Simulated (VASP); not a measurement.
# CrN (Pm-3m) in VASP: further runs

The runs below take CrN through single point, with r2SCAN+U.

All numbers are computed with VASP 6.6.1; they aren't measurements. Logs are shortened: lines on timing, memory, paths and dates and some standing lists are left out, and cuts for length are marked.

### 1 The structure

Symmetry: Pm-3m, No. 221, cubic system. Conventional cell: a = 2.606 Å, b = 2.606 Å, c = 2.606 Å, α = 90.00°, β = 90.00°, γ = 90.00°. Cr (site symmetry m-3m) is surrounded by 8 N at 2.26 Å. Around N (site symmetry m-3m) lie 8 Cr at 2.26 Å.

The cell comes from a database or a generator and needn't be the stable form of this composition.

### 2 Single point, r2SCAN+U, collinear spin, ferromagnetic start

Contents of INCAR:

```
SYSTEM = CrN
PREC = Accurate
ENCUT = 520
EDIFF = 1E-6
ISMEAR = 0
SIGMA = 0.05
LREAL = .FALSE.
LASPH = .TRUE.
NELM = 120
ALGO = Normal
ISIF = 2
LWAVE = .FALSE.
LCHARG = .FALSE.
ISPIN = 2
MAGMOM = 3 0
LORBIT = 11
LMAXMIX = 4
LDAU = .TRUE.
LDAUTYPE = 2
LDAUL = 2 -1
LDAUU = 3 0
LDAUJ = 0 0
LDAUPRINT = 1
METAGGA = R2SCAN
LMIXTAU = .TRUE.
```

Contents of KPOINTS:

```
Automatic mesh
0
G
  7 7 7
  0 0 0
```

Contents of POSCAR:

```
CrN
1.0
    2.6064777300      0.0000000000      0.0000000000
    0.0000000000      2.6064777300      0.0000000000
    0.0000000000      0.0000000000      2.6064777300
Cr N
1 1
Direct
    0.0000000000      0.0000000000      0.0000000000
    0.5000000000      0.5000000000      0.5000000000
```

Potentials or basis: VASP PAW PBE potentials, release 64 (Cr_pv, N).

The run is started by

```console
cat potpaw_PBE.64/Cr_pv/POTCAR potpaw_PBE.64/N/POTCAR > POTCAR
mpirun -np 1 vasp_std > vasp.out
```

OUTCAR:

```text
SYSTEM = CrN
   PREC = Accurate
   ENCUT = 520
   EDIFF = 1E-6
   ISMEAR = 0
   LREAL = .FALSE.
   LASPH = .TRUE.
   NELM = 120
   ISIF = 2
   ISPIN = 2
   LORBIT = 11
   METAGGA = R2SCAN

 ion  position               nearest neighbor table
   1  0.000  0.000  0.000-   2 2.26   2 2.26   2 2.26   2 2.26   2 2.26   2 2.26   2 2.26   2 2.26

   2  0.500  0.500  0.500-   1 2.26   1 2.26   1 2.26   1 2.26   1 2.26   1 2.26   1 2.26   1 2.26

  LATTYP: Found a simple cubic cell.
 ALAT       =     2.6064777300

  Lattice vectors:

 A1 = (   2.6064777300,   0.0000000000,   0.0000000000)
 A2 = (   0.0000000000,   2.6064777300,   0.0000000000)
 A3 = (   0.0000000000,   0.0000000000,   2.6064777300)

Analysis of symmetry for initial positions (statically):
=====================================================================
 Subroutine PRICEL returns:
 Original cell was already a primitive cell.

 Routine SETGRP: Setting up the symmetry group for a
 simple cubic supercell.

 Subroutine GETGRP returns: Found 48 space group operations
 (whereof 48 operations were pure point group operations)
 out of a pool of 48 trial point group operations.

The static configuration has the point symmetry O_h .

Analysis of symmetry for dynamics (positions and initial velocities):
=====================================================================
 Subroutine PRICEL returns:
 Original cell was already a primitive cell.

 Routine SETGRP: Setting up the symmetry group for a
 simple cubic supercell.

 Subroutine GETGRP returns: Found 48 space group operations
 (whereof 48 operations were pure point group operations)
 out of a pool of 48 trial point group operations.

The dynamic configuration has the point symmetry O_h .

Analysis of structural, dynamic, and magnetic symmetry:
=====================================================================
 Subroutine PRICEL returns:
 Original cell was already a primitive cell.

 Routine SETGRP: Setting up the symmetry group for a
 simple cubic supercell.

 Subroutine GETGRP returns: Found 48 space group operations
 (whereof 48 operations were pure point group operations)
 out of a pool of 48 trial point group operations.

The overall configuration has the point symmetry O_h .

 Subroutine INISYM returns: Found 48 space group operations
 (whereof 48 operations are pure point group operations),
 and found     1 'primitive' translations

----------------------------------------------------------------------------------------

                                     Primitive cell

  volume of cell :      17.7077

[... 172 lines left out ...]
 val. band max:        9.9938336131   @ k =   0.2857   0.1429   0.1429
 cond. band min:      10.1577081078   @ k =   0.4286   0.2857   0.1429
 fundamental gap:      0.1638744947
 Fermi energy:        10.0968372251

 spin component 1

 k-point     1 :       0.0000    0.0000    0.0000
  band No.  band energies     occupation
      1     -35.9266      1.00000
      2     -35.9266      1.00000
      3     -35.9266      1.00000
      4      -7.3658      1.00000
      5       4.7978      1.00000
      6       4.7978      1.00000
      7       9.5417      1.00000
      8       9.5417      1.00000
      9       9.5417      1.00000
     10       9.9250      1.00000
     11       9.9250      1.00000
     12       9.9250      1.00000
[... 310 lines left out ...]
  band No.  band energies     occupation
      1     -36.2140      1.00000
      2     -36.2109      1.00000
      3     -36.2109      1.00000
      4      -2.5528      1.00000
      5       3.0099      1.00000
      6       3.0099      1.00000
      7       3.7231      1.00000
      8       9.1235      1.00000
      9       9.1235      1.00000
     10      11.7279      0.00000
     11      12.0991      0.00000
     12      13.1361      0.00000
     13      13.1361      0.00000
     14      18.6342      0.00000
 Fermi energy:        10.0968372251

 spin component 2

 k-point     1 :       0.0000    0.0000    0.0000
  band No.  band energies     occupation
      1     -31.2441      1.00000
      2     -31.2441      1.00000
      3     -31.2441      1.00000
      4      -8.1199      1.00000
      5       8.6562      1.00000
      6       8.6562      1.00000
      7       8.6562      1.00000
      8      11.4515      0.00000
      9      11.4515      0.00000
     10      15.4894      0.00000
     11      15.4894      0.00000
     12      15.4894      0.00000
[... 311 lines left out ...]
      1     -31.5359      1.00000
      2     -31.5312      1.00000
      3     -31.5312      1.00000
      4      -3.8431      1.00000
      5       3.9712      1.00000
      6       3.9712      1.00000
      7       4.3318      1.00000
      8      15.9084      0.00000
      9      16.3612      0.00000
     10      16.3612      0.00000
     11      17.1267      0.00000
     12      17.1267      0.00000
     13      18.3481      0.00000
     14      20.7429      0.00000

------------------------ aborting loop because EDIFF is reached ----------------------------------------

  FORCE on cell =-STRESS in cart. coord.  units (eV):
  Direction    XX          YY          ZZ          XY          YZ          ZX
  --------------------------------------------------------------------------------------
  -------------------------------------------------------------------------------------
  Total        2.0001900      2.0001900      2.0001900      0.0000000      0.0000000     -0.0000000
  in kB      180.9755001    180.9755001    180.9755001      0.0000000      0.0000000     -0.0000000
  external PRESSURE =     180.9755001 kB  Pullay stress =       0.0000000 kB

 VOLUME and BASIS-vectors are now :
 -----------------------------------------------------------------------------
  energy-cutoff  :      520.00
  volume of cell :       17.71
      direct lattice vectors                 reciprocal lattice vectors
     2.606477730  0.000000000  0.000000000     0.383659522  0.000000000  0.000000000
     0.000000000  2.606477730  0.000000000     0.000000000  0.383659522  0.000000000
     0.000000000  0.000000000  2.606477730     0.000000000  0.000000000  0.383659522

 POSITION                                       TOTAL-FORCE (eV/Angst)
 -----------------------------------------------------------------------------------
      0.00000      0.00000      0.00000         0.000000      0.000000      0.000000
      1.30324      1.30324      1.30324         0.000000      0.000000      0.000000
 -----------------------------------------------------------------------------------
    total drift:                                0.000000      0.000000      0.000000

  FREE ENERGIE OF THE ION-ELECTRON SYSTEM (eV)
  ---------------------------------------------------
  free  energy   TOTEN  =       -21.6666832163 eV

  energy  without entropy=      -21.6662206204  energy(sigma->0) =      -21.66645192

 total charge

# of ion       s       p       d       tot
------------------------------------------
    1        0.368   6.271   4.189  10.828
    2        1.292   2.389   0.000   3.681
--------------------------------------------------
tot          1.660   8.660   4.189  14.509

 magnetization (x)

# of ion       s       p       d       tot
------------------------------------------
    1        0.081   0.051   3.490   3.622
    2       -0.007  -0.558   0.000  -0.564
--------------------------------------------------
tot          0.074  -0.506   3.490   3.058
```

Run time: 21 s. Hardware: 1 thread of Intel Xeon 6975P-C (Granite Rapids), shared host; peak memory 0.13 GiB.

Results:

- Free energy: -21.6667 eV
- Pressure: 18.1 GPa
- Band gap on the k mesh: none (metal or under the smearing width)
- Net moment: 3.00 μB per cell
- Site moments: Cr +3.62; N -0.56 μB
- Valence electrons inside the program's atomic spheres: Cr 10.83; N 3.68

Eigenvalues of the final occupation matrices:
| site | spin | trace | eigenvalues |
| --- | --- | --- | --- |
| site 1 d | 1 | 3.86 | 0.69 0.69 0.69 0.89 0.89 |
| site 1 d | 2 | 0.36 | 0.02 0.02 0.10 0.10 0.10 |

Caveat: the PAW data sets were made with another functional, which shifts forces and pressure a little; a cell with one magnetic atom can't hold antiferromagnetic order, which such compounds often take. The state reached can hang on the start; a lower one may exist.

### 3 Single point, r2SCAN+U, collinear spin, antiferromagnetic start

Contents of INCAR:

```
SYSTEM = CrN
PREC = Accurate
ENCUT = 520
EDIFF = 1E-7
ISMEAR = 0
SIGMA = 0.05
LREAL = .False.
LASPH = .True.
NELM = 120
ALGO = Normal
ISIF = 2
LWAVE = .False.
LCHARG = .False.
ISPIN = 2
MAGMOM = 3 -3 0 0
LORBIT = 11
LMAXMIX = 4
LDAU = .True.
LDAUTYPE = 2
LDAUL = 2 -1
LDAUU = 3 0
LDAUJ = 0 0
LDAUPRINT = 1
METAGGA = R2SCAN
LMIXTAU = .True.
NBANDS = 29
```

Contents of KPOINTS:

```
Automatic mesh
0
Gamma
  5 5 7
  0 0 0
```

Contents of POSCAR:

```
CrN
1.0
    2.6064777300      2.6064777300      0.0000000000
   -2.6064777300      2.6064777300      0.0000000000
    0.0000000000      0.0000000000      2.6064777300
Cr N
2 2
Direct
    0.0000000000      0.0000000000      0.0000000000
    0.5000000000      0.5000000000      0.0000000000
    0.5000000000      0.0000000000      0.5000000000
    0.0000000000      0.5000000000      0.5000000000
```

Potentials or basis: VASP PAW PBE potentials, release 64 (Cr_pv, N).

The run is started by

```console
cat potpaw_PBE.64/Cr_pv/POTCAR potpaw_PBE.64/N/POTCAR > POTCAR
mpirun -np 1 vasp_std > vasp.out
```

Wall time 1.8 min (1 thread of Intel Xeon 6975P-C (Granite Rapids), shared host); peak memory 0.18 GiB.

It converged, with:

```
Free energy                                           : -43.5014 eV
Pressure                                              : 9.2 GPa
Band gap on the k mesh                                : none (metal or under the smearing width)
Net moment                                            : 0.00 μB per cell
Site moments                                          : Cr +3.35, -3.35; N +0.00 μB
Valence electrons inside the program's atomic spheres : Cr 10.83; N 3.68
```

Stress tensor (GPa, compression positive):
```
10.42  0.00  0.00
 0.00 10.42  0.00
 0.00  0.00  6.67
```

Levels at points of the mesh, in eV from the Fermi level:
Spin up:
| k point | band 13 | band 14 | band 15 | band 16 | band 17 | band 18 | band 19 | band 20 | band 21 | band 22 |
| --- | --- | --- | --- | --- | --- | --- | --- | --- | --- | --- |
| (0.00, 0.00, 0.00) | -1.32 | -1.32 | -0.76 | -0.70 | -0.70 | 0.02 | 0.47 | 1.13 | 1.48 | 4.26 |
Spin down:
| k point | band 13 | band 14 | band 15 | band 16 | band 17 | band 18 | band 19 | band 20 | band 21 | band 22 |
| --- | --- | --- | --- | --- | --- | --- | --- | --- | --- | --- |
| (0.00, 0.00, 0.00) | -1.32 | -1.32 | -0.76 | -0.70 | -0.70 | 0.02 | 0.47 | 1.13 | 1.48 | 4.26 |

Eigenvalues of the final occupation matrices:
| site | spin | trace | eigenvalues |
| --- | --- | --- | --- |
| site 1 d | 1 | 3.71 | 0.49 0.71 0.71 0.90 0.90 |
| site 1 d | 2 | 0.47 | 0.05 0.07 0.11 0.11 0.12 |
| site 2 d | 1 | 0.47 | 0.05 0.07 0.11 0.11 0.12 |
| site 2 d | 2 | 3.71 | 0.49 0.71 0.71 0.90 0.90 |

Caveat: the PAW data sets were made with another functional, which shifts forces and pressure a little. The state reached can hang on the start; a lower one may exist.

### 4 Single point, r2SCAN+U, collinear spin, ferrimagnetic start

Contents of INCAR:

```
SYSTEM = CrN
PREC     = Accurate       ! precision mode
ENCUT    = 520            ! plane-wave cutoff, eV
EDIFF    = 1E-6           ! SCF threshold, eV
ISMEAR   = 0              ! smearing method
SIGMA    = 0.05           ! smearing width, eV
LREAL    = .False.        ! projectors in reciprocal space
LASPH    = .True.         ! aspherical terms in the spheres
NELM     = 120            ! most SCF steps
ALGO     = Normal         ! electronic algorithm
ISIF     = 2              ! what is computed and relaxed
LWAVE    = .False.        ! write WAVECAR
LCHARG   = .False.        ! write CHGCAR
ISPIN    = 2              ! spin polarisation
MAGMOM   = 3 -1.5 0 0     ! initial moments
LORBIT   = 11             ! projections on sites
LMAXMIX  = 4              ! l up to which the mixer works
LDAU     = .True.         ! DFT+U
LDAUTYPE = 2            
LDAUL    = 2 -1           ! shell
LDAUU    = 3 0            ! U, eV
LDAUJ    = 0 0          
LDAUPRINT= 1            
METAGGA  = R2SCAN         ! meta-GGA
LMIXTAU  = .True.
```

Contents of KPOINTS:

```
regular mesh
0
Gamma
  7 7 4
  0 0 0
```

Contents of POSCAR:

```
CrN
1.0
    2.6064777300      0.0000000000      0.0000000000
    0.0000000000      2.6064777300      0.0000000000
    0.0000000000      0.0000000000      5.2129554600
Cr N
2 2
Direct
    0.0000000000      0.0000000000      0.0000000000
    0.0000000000      0.0000000000      0.5000000000
    0.5000000000      0.5000000000      0.2500000000
    0.5000000000      0.5000000000      0.7500000000
```

The run is started by

```console
cat potpaw_PBE.64/Cr_pv/POTCAR potpaw_PBE.64/N/POTCAR > POTCAR
mpirun -np 1 vasp_std > vasp.out
```

Wall time 2.1 min (1 thread of Intel Xeon 6975P-C (Granite Rapids), shared host); peak memory 0.18 GiB.

It converged, with:

- Free energy: -42.2862 eV
- Pressure: 1.6 GPa
- Band gap on the k mesh: none (metal or under the smearing width)
- Net moment: 2.00 μB per cell
- Site moments: Cr +3.58, -0.64; N -0.40 μB
- Valence electrons inside the program's atomic spheres: Cr 10.82, 10.76; N 3.67

Stress tensor (GPa, compression positive):
```
 3.58  0.00  0.00
 0.00  3.58  0.00
 0.00  0.00 -2.34
```

Levels at points of the mesh, in eV from the Fermi level:
Spin up:
```csv
k point,band 16,band 17,band 18,band 19,band 20,band 21
"(0.00, 0.00, 0.00)",-0.51,-0.51,-0.18,-0.13,-0.13,0.99
"(0.00, 0.00, 0.50)",-1.33,-1.04,-0.17,0.98,1.82,1.82
```
Spin down:
| k point | band 13 | band 14 | band 15 | band 16 | band 17 | band 18 | band 19 | band 20 |
| --- | --- | --- | --- | --- | --- | --- | --- | --- |
| (0.00, 0.00, 0.00) | -2.41 | -1.41 | -1.40 | -1.40 | 1.79 | 2.13 | 2.90 | 2.90 |
| (0.00, 0.00, 0.50) | -2.17 | -2.17 | -1.70 | -1.70 | 1.75 | 2.14 | 2.92 | 3.04 |

Eigenvalues of the final occupation matrices:
```tsv
site	spin	trace	eigenvalues
site 1 d	1	3.87	0.62 0.77 0.77 0.83 0.88
site 1 d	2	0.37	0.03 0.05 0.10 0.10 0.10
site 2 d	1	1.69	0.13 0.26 0.42 0.44 0.44
site 2 d	2	2.42	0.18 0.18 0.19 0.91 0.94
```

Caveat: the PAW data sets were made with another functional, which shifts forces and pressure a little. The state reached can hang on the start; a lower one may exist.

### 5 Single point, r2SCAN+U, collinear spin, random start

Contents of INCAR:

```
PREC = Accurate
ENCUT = 520
EDIFF = 1E-6
ISMEAR = 0
SIGMA = 0.05
LREAL = F
LASPH = T
NELM = 100
ALGO = Normal
ISIF = 2
LWAVE = F
LCHARG = T
ISPIN = 2
MAGMOM = 1.36 0
LORBIT = 11
LMAXMIX = 4
LDAU = T
LDAUTYPE = 2
LDAUL = 2 -1
LDAUU = 3 0
LDAUJ = 0 0
LDAUPRINT = 1
METAGGA = R2SCAN
LMIXTAU = T
LELF = T
LVHAR = T
```

Contents of KPOINTS:

```
regular mesh
0
Gamma
  7 7 7
```

Contents of POSCAR:

```
CrN
1.0
    2.6064777300      0.0000000000      0.0000000000
    0.0000000000      2.6064777300      0.0000000000
    0.0000000000      0.0000000000      2.6064777300
Cr N
1 1
Direct
    0.0000000000      0.0000000000      0.0000000000
    0.5000000000      0.5000000000      0.5000000000
```

The run is started by

```console
cat potpaw_PBE.64/Cr_pv/POTCAR potpaw_PBE.64/N/POTCAR > POTCAR
mpirun -np 1 vasp_std > vasp.out
```

Wall time 66 s (1 thread of Intel Xeon 6975P-C (Granite Rapids), shared host); peak memory 0.14 GiB.

The run converged. Its results:

```yaml
Free_energy: -21.6667 eV
Pressure: 18.1 GPa
Band_gap_on_the_k_mesh: none (metal or under the smearing width)
Net_moment: 3.00 μB per cell
Site_moments: Cr +3.62; N -0.56 μB
Valence_electrons_inside_the_program's_atomic_spheres: Cr 10.83; N 3.68
```

Levels at points of the mesh, in eV from the Fermi level:
Spin up:
```tsv
k point	band 8	band 9	band 10	band 11	band 12	band 13
(0.00, 0.00, 0.00)	-0.56	-0.56	-0.17	-0.17	-0.17	1.63
```
Spin down:
| k point | band 4 | band 5 | band 6 | band 7 | band 8 | band 9 | band 10 | band 11 |
| --- | --- | --- | --- | --- | --- | --- | --- | --- |
| (0.00, 0.00, 0.00) | -18.22 | -1.44 | -1.44 | -1.44 | 1.35 | 1.35 | 5.39 | 5.39 |

Eigenvalues of the final occupation matrices:
| site | spin | trace | eigenvalues |
| --- | --- | --- | --- |
| site 1 d | 1 | 3.86 | 0.69 0.69 0.69 0.89 0.89 |
| site 1 d | 2 | 0.36 | 0.03 0.03 0.10 0.10 0.10 |

Caveat: the PAW data sets were made with another functional, which shifts forces and pressure a little; a cell with one magnetic atom can't hold antiferromagnetic order, which such compounds often take.

### 6 Overview

```tsv
spin	k mesh	supercell matrix	gap on the mesh (eV)	pressure (GPa)	moment (μB)
collinear, ferromagnetic start	7 × 7 × 7	-	none	18.1	3.00
collinear, antiferromagnetic start	5 × 5 × 7	[1, 1, 0, -1, 1, 0, 0, 0, 1]	none	9.2	0.00
collinear, ferrimagnetic start	7 × 7 × 4	[1, 0, 0, 0, 1, 0, 0, 0, 2]	none	1.6	2.00
collinear, random start	7 × 7 × 7	-	none	18.1	3.00
```

Alike in all rows: task single point; level r2SCAN+U; potentials or basis VASP PAW PBE potentials, release 64 (Cr_pv, N); Cr d U = 3 eV; cell as given; cutoff (eV) 520; smearing gaussian 0.05 eV.

Every run on the cell as given and a fine mesh finds a metal.

Caveats: the PAW data sets were made with another functional, which shifts forces and pressure a little; a cell with one magnetic atom can't hold antiferromagnetic order, which such compounds often take (some runs).

Absolute energies hang on the potentials; compare differences alone.
